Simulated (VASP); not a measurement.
# Sc (an interface model) in VASP: further runs

Runs on Sc (an interface model). Level: PBE. Tasks: relaxation of cell and atoms, single point.

All numbers are computed with VASP 6.6.1; they aren't measurements. Logs are shortened: lines on timing, memory, paths and dates and some standing lists are left out, and cuts for length are marked.

## Step 1: Starting point

The cell holds a interface, 4 atoms: a = 3.286 Å, b = 3.286 Å, c = 10.229 Å, α = 90.00°, β = 90.00°, γ = 120.00°.

The cell was built by a generator and needn't be a form met in nature.

## Step 2: Relaxation of cell and atoms, PBE

Contents of INCAR:

```
SYSTEM = Sc
PREC = Accurate
ENCUT = 230
EDIFF = 1E-7
ISMEAR = 1
SIGMA = 0.1
LREAL = .FALSE.
LASPH = .TRUE.
NELM = 120
ALGO = Normal
ISIF = 3
LWAVE = .FALSE.
LCHARG = .FALSE.
GGA = PE
IBRION = 2
NSW = 90
EDIFFG = -0.01
LATTICE_CONSTRAINTS = .FALSE. .FALSE. .TRUE.
KPAR = 2
```

Contents of KPOINTS:

```
Automatic mesh
0
G
  16 16 8
  0 0 0
```

Contents of POSCAR:

```
Sc
1.0
    3.2858043600      0.0000000000      0.0000000000
   -1.6429021800      2.8455900700      0.0000000000
    0.0000000000      0.0000000000     10.2292013300
Sc
4
Direct
    0.0000000000      0.0000000000      0.0000000000
    0.3333330000      0.6666670000      0.2500000000
    0.6666670000      0.3333330000      0.5000000000
    0.3333330000      0.6666670000      0.7500000000
```

Potentials or basis: VASP PAW PBE potentials, release 64 (Sc_sv).

On the command line:

```
> cat potpaw_PBE.64/Sc_sv/POTCAR > POTCAR
> mpirun -np 2 vasp_std > vasp.out
```

OUTCAR:

```text
SYSTEM = Sc
   PREC = Accurate
   ENCUT = 230
   EDIFF = 1E-7
   ISMEAR = 1
   LREAL = .FALSE.
   LASPH = .TRUE.
   NELM = 120
   ISIF = 3
   GGA = PE
   IBRION = 2
   NSW = 90
   EDIFFG = -0.01

 ion  position               nearest neighbor table
   1  0.000  0.000  0.000-   2 3.18   4 3.18   2 3.18   4 3.18   2 3.18   4 3.18
   2  0.333  0.667  0.250-   1 3.18   3 3.18   3 3.18   1 3.18   1 3.18   3 3.18
   3  0.667  0.333  0.500-   2 3.18   4 3.18   2 3.18   4 3.18   2 3.18   4 3.18
   4  0.333  0.667  0.750-   1 3.18   3 3.18   3 3.18   1 3.18   1 3.18   3 3.18

  LATTYP: Found a hexagonal cell.
 ALAT       =     3.2858043600
 C/A-ratio  =     3.1131498438

  Lattice vectors:

 A1 = (   3.2858043600,   0.0000000000,   0.0000000000)
 A2 = (  -1.6429021800,   2.8455900700,   0.0000000000)
 A3 = (   0.0000000000,   0.0000000000,  10.2292013300)

Analysis of symmetry for initial positions (statically):
=====================================================================
 Subroutine PRICEL returns:
 Original cell was already a primitive cell.

 Routine SETGRP: Setting up the symmetry group for a
 hexagonal supercell.

 Subroutine GETGRP returns: Found 24 space group operations
 (whereof 12 operations were pure point group operations)
 out of a pool of 24 trial point group operations.

The static configuration has the point symmetry D_3h.
 The point group associated with its full space group is D_6h.

Analysis of symmetry for dynamics (positions and initial velocities):
=====================================================================
 Subroutine PRICEL returns:
 Original cell was already a primitive cell.

 Routine SETGRP: Setting up the symmetry group for a
 hexagonal supercell.

 Subroutine GETGRP returns: Found 24 space group operations
 (whereof 12 operations were pure point group operations)
 out of a pool of 24 trial point group operations.

The dynamic configuration has the point symmetry D_3h.
 The point group associated with its full space group is D_6h.

 Subroutine INISYM returns: Found 24 space group operations
 (whereof 12 operations are pure point group operations),
 and found     1 'primitive' translations

----------------------------------------------------------------------------------------

                                     Primitive cell

  volume of cell :      95.6436

  direct lattice vectors                    reciprocal lattice vectors
     3.285804360  0.000000000  0.000000000     0.304339483  0.175710481  0.000000000
    -1.642902180  2.845590070  0.000000000     0.000000000  0.351420962  0.000000000
     0.000000000  0.000000000 10.229201330     0.000000000  0.000000000  0.097759343

  length of vectors
     3.285804360  3.285804379 10.229201330     0.351420964  0.351420962  0.097759343

  position of ions in fractional coordinates (direct lattice)
     0.000000000  0.000000000  0.000000000
     0.333333000  0.666667000  0.250000000
     0.666667000  0.333333000  0.500000000
     0.333333000  0.666667000  0.750000000

  ion indices of the primitive-cell ions
   primitive index   ion index
                 1           1
                 2           2
                 3           3
                 4           4

----------------------------------------------------------------------------------------

 KPOINTS: Automatic mesh

Automatic generation of k-mesh.
 Grid dimensions read from file:
 generate k-points for:   16   16    8

 Generating k-lattice:

  Cartesian coordinates                     Fractional coordinates (reciprocal lattice)
     0.019021218  0.010981905  0.000000000     0.062500000  0.000000000  0.000000000
     0.000000000  0.021963810  0.000000000     0.000000000  0.062500000  0.000000000
     0.000000000  0.000000000  0.012219918     0.000000000  0.000000000  0.125000000

  Length of vectors
     0.021963810  0.021963810  0.012219918

  Shift w.r.t. Gamma in fractional coordinates (k-lattice)
     0.000000000  0.000000000  0.000000000

 Subroutine IBZKPT returns following result:
 ===========================================

 Found    150 irreducible k-points:

 Following reciprocal coordinates:
            Coordinates               Weight
  0.000000  0.000000  0.000000      1.000000
  0.062500  0.000000  0.000000      6.000000
  0.125000  0.000000  0.000000      6.000000
  0.187500  0.000000  0.000000      6.000000
  0.250000  0.000000  0.000000      6.000000
  0.312500  0.000000  0.000000      6.000000
[... 16 lines left out ...]
  0.187500  0.187500  0.000000      6.000000
  0.250000  0.187500  0.000000     12.000000
 [... further k-points ...]
   k-points           NKPTS =    150   k-points in BZ     NKDIM =    150   number of bands    NBANDS=     26
   number of dos      NEDOS =    301   number of ions     NIONS =      4
   total plane-waves  NPLWV =  13824
   dimension x,y,z NGX =    16 NGY =   16 NGZ =   54
   dimension x,y,z NGXF=    32 NGYF=   32 NGZF=  108
   ions per type =               4
   NGX,Y,Z   is equivalent  to a cutoff of   8.10,  8.10,  8.78 a.u.
   NGXF,Y,Z  is equivalent  to a cutoff of  16.19, 16.19, 17.55 a.u.
 SYSTEM =  Sc
   PREC   = accura    normal or accurate (medium, high low for compatibility)
   ISTART =      0    job   : 0-new  1-cont  2-samecut
   ICHARG =      2    charge: 1-file 2-atom 10-const
   ISPIN  =      1    spin polarized calculation?
   LNONCOLLINEAR =      F non collinear calculations
   LSORBIT =      F    spin-orbit coupling
   LASPH  =      T    aspherical Exc in radial PAW
   ENCUT  =  230.0 eV  16.90 Ry    4.11 a.u.   4.06  4.06 12.65*2*pi/ulx,y,z
   NELM   =    120;   NELMIN=  2; NELMDL= -5     # of ELM steps
   EDIFF  = 0.1E-06   stopping-criterion for ELM
   LREAL  =      F    real-space projection
   EDIFFG = -.1E-01   stopping-criterion for IOM
   NSW    =     90    number of steps for IOM
   IBRION =      2    ionic relax: 0-MD 1-quasi-New 2-CG
   NFREE  =      1    steps in history (QN), initial steepest desc. (CG)
   ISIF   =      3    stress and relaxation
   ISYM   =      2    0-nonsym 1-usesym 2-fastsym
   POTIM  = 0.5000    time-step for ionic-motion
   TEBEG  =    0.0;   TEEND  =   0.0 temperature during run
   PSTRESS=    0.0 pullay stress
   NELECT =      44.0000    total number of electrons
   NUPDOWN=      -1.0000    fix difference up-down
   EMIN   =  10.00;   EMAX   =-10.00  energy-range for DOS
   EFERMI =   0.00;   METHOD = LEGACY
   ISMEAR =     1;   SIGMA  =   0.10  broadening in eV -4-tet -1-fermi 0-gaus
   EFERMI_NEDOS =   21; number of points for ismear=-14 and -15
   IALGO  =     38    algorithm
   IMIX   =      4    mixing-type and parameters
     AMIX     =   0.40;   BMIX     =  1.00
     AMIX_MAG =   1.60;   BMIX_MAG =  1.00
  volume/ion in A,a.u.               =      23.91       161.36
  Fermi-wavevector in a.u.,A,eV,Ry     =   1.263787  2.388211 21.730640  1.597157
  Thomas-Fermi vector in A             =   2.397126
   LORBIT       =      0    0 simple, 1 ext, 2 COOP (PROOUT), +10 PAW based schemes
   GGA     = PE    functional components
   LHFCALC =     F    Hartree Fock is set to
   AEXX    =    0.0000 exact exchange contribution
   IVDW    =     0    specifies the selected vdW correction
   LEPSILON=     F    determine dielectric tensor
   LRPA    =     F    only Hartree local field effects (RPA)
 conjugate gradient relaxation of ions
 non-spin polarized calculation
 Methfessel and Paxton  Order N= 1 SIGMA  =   0.10
  energy-cutoff  :      230.00
  volume of cell :       95.64
 maximum number of plane-waves:       772
   NGX =  9   NGY =  9   NGZ = 25

--------------------------------------- Ionic step        1  -------------------------------------------

 number of electron      44.0000015 magnetization

 Free energy of the ion-electron system (eV)
  ---------------------------------------------------
  ext. energy  EPLUGINS =         0.00000000
  ---------------------------------------------------
  free energy    TOTEN  =       -24.84920084 eV

  energy without entropy =      -24.84955019  energy(sigma->0) =      -24.84931729

------------------------ aborting loop because EDIFF is reached ----------------------------------------

  FORCE on cell =-STRESS in cart. coord.  units (eV):
  Direction    XX          YY          ZZ          XY          YZ          ZX
  --------------------------------------------------------------------------------------
  -------------------------------------------------------------------------------------
  Total       -0.2576530     -0.2576530      0.8413029      0.0000000      0.0000000      0.0000000
  in kB       -4.3160849     -4.3160850     14.0931220      0.0000000      0.0000000      0.0000000
  external PRESSURE =       1.8203174 kB  Pullay stress =       0.0000000 kB
[... 61 lines left out ...]
  energy  without entropy=      -24.8536957718  energy(sigma->0) =      -24.85338643

--------------------------------------- Ionic step        3  -------------------------------------------

 number of electron      44.0000041 magnetization

 Free energy of the ion-electron system (eV)
  ---------------------------------------------------
  ext. energy  EPLUGINS =         0.00000000
  ---------------------------------------------------
  free energy    TOTEN  =       -24.85324430 eV

  energy without entropy =      -24.85371845  energy(sigma->0) =      -24.85340235

 E-fermi :   3.8398     XC(G=0):  -9.9597

 val. band max:        3.8350097028   @ k =   0.3125   0.1875   0.2500
 cond. band min:       3.8412390968   @ k =   0.3750   0.1875   0.2500
 fundamental gap:      0.0062293940
 Fermi energy:         3.8398164968

 k-point     1 :       0.0000    0.0000    0.0000
  band No.  band energies     occupation
      1     -45.5196      2.00000
      2     -45.4909      2.00000
      3     -45.4664      2.00000
      4     -45.4456      2.00000
      5     -24.3847      2.00000
      6     -24.1817      2.00000
[... 685 lines left out ...]
     25       4.4437     -0.00000
     26       4.5556     -0.00000

 [... further k-points ...]
[... 5 lines left out ...]
  --------------------------------------------------------------------------------------
  -------------------------------------------------------------------------------------
  Total       -0.4915157     -0.4915157      0.0021536     -0.0000000     -0.0000000      0.0000000
  in kB       -8.1555168     -8.1555170      0.0357331     -0.0000000     -0.0000000      0.0000000
  external PRESSURE =      -5.4251002 kB  Pullay stress =       0.0000000 kB
[... 19 lines left out ...]
  FREE ENERGIE OF THE ION-ELECTRON SYSTEM (eV)
  ---------------------------------------------------
  free  energy   TOTEN  =       -24.8532442963 eV

  energy  without entropy=      -24.8537184485  energy(sigma->0) =      -24.85340235

 reached required accuracy - stopping structural energy minimisation
```

It took 2 min on 2 MPI ranks of Intel Xeon Platinum 8259CL at 2.50GHz (Skylake/Cascade Lake), shared host; peak memory 0.19 GiB.

The run converged, but some of its settings lie outside the range that counts as converged, so its numbers aren't taken as properties of the crystal.

Results:

| Property | Result |
| --- | --- |
| Free energy | -24.8532 eV |
| Relaxed volume | 24.14 Å³/atom |
| Relaxed cell | a = 3.286 Å, b = 3.286 Å, c = 10.327 Å, α = 90.00°, β = 90.00°, γ = 120.00° |
| Space group after relaxing (to 0.05 Å) | P6_3/mmc (No. 194) |
| Energy gained by relaxing | 1.0 meV/atom |
| Ionic steps | 3 |
| Band gap on the k mesh | none (metal or under the smearing width) |

Caveat: the cutoff is under 1.25 times the usual one of these potentials, so pressure, stress and relaxed cells hold a basis-set (Pulay) error.

## Step 3: Single point, PBE

This run uses another cell than the first one, of 24.14 Å³/atom, 1.010 times its volume.

Contents of INCAR:

```
SYSTEM = Sc
ALGO     = Normal         ! electronic algorithm
EDIFF    = 1E-7           ! SCF threshold, eV
ENCUT    = 230            ! plane-wave cutoff, eV
GGA      = PE             ! functional
ISIF     = 2              ! what is computed and relaxed
ISMEAR   = 1              ! smearing method
KPAR     = 2            
LASPH    = .TRUE.         ! aspherical terms in the spheres
LCHARG   = .FALSE.        ! write CHGCAR
LREAL    = .FALSE.        ! projectors in reciprocal space
LWAVE    = .FALSE.        ! write WAVECAR
NBANDS   = 30             ! bands
NELM     = 60             ! most SCF steps
PREC     = Accurate       ! precision mode
SIGMA    = 0.1            ! smearing width, eV
```

Contents of KPOINTS:

```
k-points
0
G
  16 16 8
  0 0 0
```

Contents of POSCAR:

```
Sc                                      
1.0
    3.2858043600      0.0000000000      0.0000000000
   -1.6429021800      2.8455900700      0.0000000000
    0.0000000000      0.0000000000     10.3271964797
  Sc            
     4
Direct
     0.0000000000000000    0.0000000000000000    0.0000000000000000
     0.3333330000000032    0.6666669999999968    0.2500000000000000
     0.6666669999999968    0.3333330000000032    0.5000000000000000
     0.3333330000000032    0.6666669999999968    0.7500000000000000
```

Potentials or basis: VASP PAW PBE potentials, release 64 (Sc_sv).

On the command line:

```
> cat potpaw_PBE.64/Sc_sv/POTCAR > POTCAR
> mpirun -np 2 vasp_std > vasp.out
```

Wall time 70 s (2 MPI ranks of Intel Xeon Platinum 8259CL at 2.50GHz (Skylake/Cascade Lake), shared host); peak memory 0.19 GiB.

The run converged. Its results:

```yaml
Free_energy: -24.8627 eV
Band_gap_on_the_k_mesh: none (metal or under the smearing width)
```

Levels at points of the mesh, in eV from the Fermi level:
```csv
k point,band 20,band 21,band 22,band 23,band 24,band 25
"(0.00, 0.00, 0.00)",-1.70,0.56,0.88,0.95,1.45,1.45
"(0.50, 0.00, 0.00)",-1.21,-0.52,-0.35,-0.29,0.20,0.90
"(0.00, 0.00, 0.50)",-2.30,0.52,0.52,1.53,1.53,1.56
"(0.50, 0.00, 0.50)",-1.35,-0.45,-0.45,-0.02,-0.02,1.29
```

Caveat: the cutoff is under 1.25 times the usual one of these potentials, so pressure, stress and relaxed cells hold a basis-set (Pulay) error.

## Step 4: Relaxation of cell and atoms, PBE

Contents of INCAR:

```
SYSTEM = Sc
ALGO = Normal ; EDIFF = 1E-7
EDIFFG = -0.01 ; ENCUT = 230
GGA = PE ; IBRION = 2
ISIF = 3 ; ISMEAR = 1
KPAR = 2 ; LASPH = .TRUE.
LATTICE_CONSTRAINTS = .FALSE. .FALSE. .TRUE. ; LCHARG = .FALSE.
LREAL = .FALSE. ; LWAVE = .FALSE.
NELM = 120 ; NSW = 90
PREC = Accurate ; SIGMA = 0.1
```

KPOINTS is that of step 3.

Contents of POSCAR:

```
Sc
1.0
    3.2858043600      0.0000000000      0.0000000000
   -1.6429021800      2.8455900700      0.0000000000
    0.0000000000      0.0000000000     10.2292013300
Sc
4
Direct
    0.0000000000      0.0000000000      0.0000000000
    0.3333330000      0.6666670000      0.2500000000
    0.6666670000      0.3333330000      0.5000000000
    0.3333330000      0.6666670000      0.7500000000
```

On the command line:

```
> cat potpaw_PBE.64/Sc_sv/POTCAR > POTCAR
> mpirun -np 2 vasp_std > vasp.out
```

Run time: 51 s. Hardware: 2 MPI ranks of Intel Xeon 6975P-C (Granite Rapids), shared host; peak memory 0.19 GiB.

The run converged, but some of its settings lie outside the range that counts as converged, so its numbers aren't taken as properties of the crystal.

Results:

- Free energy: -24.8532 eV
- Relaxed volume: 24.14 Å³/atom
- Relaxed cell: a = 3.286 Å, b = 3.286 Å, c = 10.327 Å, α = 90.00°, β = 90.00°, γ = 120.00°
- Space group after relaxing (to 0.05 Å): P6_3/mmc (No. 194)
- Energy gained by relaxing: 1.0 meV/atom
- Ionic steps: 3
- Band gap on the k mesh: none (metal or under the smearing width)

Caveat: the cutoff is under 1.25 times the usual one of these potentials, so pressure, stress and relaxed cells hold a basis-set (Pulay) error.

## Step 5: Single point, PBE

This run uses another cell than the first one, of 24.14 Å³/atom, 1.010 times its volume.

Contents of INCAR:

```
SYSTEM = Sc
PREC = Accurate
ENCUT = 230
EDIFF = 1E-7
ISMEAR = 1
SIGMA = 0.1
LREAL = .False.
LASPH = .True.
NELM = 80
ALGO = Normal
ISIF = 2
LWAVE = .False.
LCHARG = .False.
GGA = PE
KPAR = 2
```

Contents of KPOINTS:

```
regular mesh
0
Gamma
  16 16 8
  0 0 0
```

Contents of POSCAR:

```
Sc                                      
1.0
    3.2858043600      0.0000000000      0.0000000000
   -1.6429021800      2.8455900700      0.0000000000
    0.0000000000      0.0000000000     10.3271964797
  Sc            
     4
Direct
     0.0000000000000000    0.0000000000000000    0.0000000000000000
     0.3333330000000032    0.6666669999999968    0.2500000000000000
     0.6666669999999968    0.3333330000000032    0.5000000000000000
     0.3333330000000032    0.6666669999999968    0.7500000000000000
```

On the command line:

```
> cat potpaw_PBE.64/Sc_sv/POTCAR > POTCAR
> mpirun -np 2 vasp_std > vasp.out
```

Wall time 26 s (2 MPI ranks of Intel Xeon 6975P-C (Granite Rapids), shared host); peak memory 0.18 GiB.

Results (log left out):

```
Free energy            : -24.8627 eV
Band gap on the k mesh : none (metal or under the smearing width)
```

Levels at points of the mesh, in eV from the Fermi level:
```
           k point  band 18  band 19  band 20  band 21  band 22  band 23  band 24  band 25  band 26
(0.00, 0.00, 0.00)    -3.66    -3.65    -1.70     0.56     0.88     0.95     1.45     1.46     1.47
(0.50, 0.00, 0.00)    -1.59    -1.25    -1.21    -0.52    -0.35    -0.29     0.20     0.90     1.26
(0.00, 0.00, 0.50)    -4.78    -2.30    -2.30     0.52     0.52     1.53     1.54     1.57     1.62
(0.50, 0.00, 0.50)    -1.60    -1.35    -1.35    -0.45    -0.45    -0.02    -0.02     1.29     1.29
```

Caveat: the cutoff is under 1.25 times the usual one of these potentials, so pressure, stress and relaxed cells hold a basis-set (Pulay) error.
